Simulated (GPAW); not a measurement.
Runs of GPAW 26.7.0 on AlO. Symmetry: Pm-3m, No. 221, cubic system. The conventional cell has a = 2.769 Å, b = 2.769 Å, c = 2.769 Å, α = 90.00°, β = 90.00°, γ = 90.00°. Around Al (site symmetry m-3m) lie 8 O at 2.40 Å. Around O (site symmetry m-3m) lie 8 Al at 2.40 Å. The cell was built by a generator and needn't be a form met in nature.

```tsv
level	potentials or basis	eigensolver	gap on the mesh (eV)	pressure (GPa)	relaxed volume (Å³/atom)
PBEsol	PAW data sets generated in the run's folder for this functional, pw	-	none	0.1	(b)
TPSS	GPAW PAW data sets (gpaw-data 1.2.1), pw	davidson	none	0.0	10.41
LDA	the program's PAW data sets (release 1.2.1) made for this functional, pw	-	none	0.0	9.99
RPBE	the program's PAW data sets (release 1.2.1) made for this functional, pw	-	none	0.1	10.88
PBE	GPAW PAW data sets (gpaw-data 1.2.1), pw	-	none	0.0	10.62
SCAN	GPAW PAW data sets (gpaw-data 1.2.1), pw	-	none	0.1	10.26
BLYP	PAW data sets generated in the run's folder for this functional, pw	davidson	none	0.1	(a)
PW91	PAW data sets generated in the run's folder for this functional, pw	-	none	-0.2	10.62
```

Alike in all rows: task relaxation of cell and atoms; no spin polarisation; cell relaxed; k mesh 8 × 8 × 8; cutoff (eV) 800; smearing fermi-dirac 0.05 eV.

Task: Estimate the missing entries.

Result: (a) 10.99; (b) 10.28.

Caveats: the real-space grid changes only in steps as the cell moves; an odd number of electrons without spin polarisation forces a metal; a magnetic or distorted state may lie lower; the PAW data sets were made with another functional, which shifts forces and pressure a little (some runs).

A k mesh can miss the band edges.

A gap of «none» marks a metal or a gap under the smearing width.

Not every run made on this cell is shown here.

Timing: 8 timed runs behind this (inputs of 2 atoms) took 7.2 to 94 s of wall time each (median 18 s), on one thread of Arm Neoverse V2. For example: PBE cell relaxation, 7.2 s; PW91 cell relaxation, 8.3 s; RPBE cell relaxation, 17 s; PBEsol cell relaxation, 19 s; TPSS cell relaxation, 84 s; SCAN cell relaxation, 94 s. This isn't a like-for-like benchmark. The hosts were shared with other jobs.
